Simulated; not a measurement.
## MgS: levels along high-symmetry lines

```
CELL_PARAMETERS angstrom
0.00000 2.61444 2.61444
2.61444 0.00000 2.61444
2.61444 2.61444 0.00000
ATOMIC_POSITIONS crystal
Mg 0.00000 0.00000 0.00000
S 0.50000 0.50000 0.50000
```

Atom numbers follow the list: Mg1, S2.

The structure comes from a relaxation in the same program, started in the rocksalt type, and has space group Fm-3m. Whether it is a known phase or the ground state wasn't checked.

The calculation used an electronic-structure code, DFT, r2SCAN, all-electron LAPW, scalar-relativistic.

The runs use a Γ-centred 14×14×14 k mesh, Fermi–Dirac smearing of 0.03 eV, basis error target 1 meV/atom, no spin polarisation.

Points in fractions of the reciprocal vectors of this cell: Γ (0, 0, 0), X (0.5, 0, 0.5), U (0.625, 0.25, 0.625), K (0.375, 0.375, 0.75), L (0.5, 0.5, 0.5), W (0.5, 0.25, 0.75). The path joins them by straight lines in the order Γ–X–U–K–Γ–L–W–X; legs that retrace an earlier one aren't tabulated. Energies are in eV from the top of the valence band.

(1) Is there a gap, and where are the band edges?

(2) List the levels between -5 and 5 eV at the symmetry points.

Results:

(1) 3.43 eV, indirect from Γ to X (0.5, 0, 0.5).

(2) 
Γ: 0.00 (×3), 4.52
X: -4.19, -1.69 (×2), 3.43, 4.96
U: -3.68, -3.14, -1.37, 4.54
K: -3.68, -3.14, -1.37, 4.54
L: -4.79, -0.60 (×2)
W: -3.22 (×2), -2.30

Timing: the run behind this (2 atoms in its input) took 8.8 s (wall time) on one thread of Arm Neoverse V2. Command: `dft run input.yaml --threads 1 --pin off --max-ram 2048MiB --backend cpu --events-out ev --progress --plain --runs-dir out`. The host was shared, so the time is rough. The program was a development build.
